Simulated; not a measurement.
Three rocksalt compounds, relaxed with r2SCAN in a plane-wave code. No spin polarisation and no zero-point or thermal motion.

| compound | a (Å) |
| --- | --- |
| CdO | 4.706 |
| SrO | 5.160 |
| YN | 4.896 |

(1) What is the misfit strain of a coherent CdO film on YN?

(2) By Vegard's law, which share x of SrO in (CdO)₁₋ₓ(SrO)ₓ matches the substrate?

Results:

(1) ε∥ = (a_sub − a_film)/a_film = (4.896 − 4.706)/4.706 = +4.04 %: the film is in tension in the plane. At this size it stays coherent for a few layers at most.

(2) (1 − x) × 4.706 + x × 5.160 = 4.896 gives x = (4.896 − 4.706)/(5.160 − 4.706) = 0.419.

Time and hardware: 13 timed runs behind this took 0.32 to 4.6 s of wall time each (median 1.7 s), on 2 to 4 threads of various AMD EPYC and Arm Neoverse processors. Shared hosts; development build.
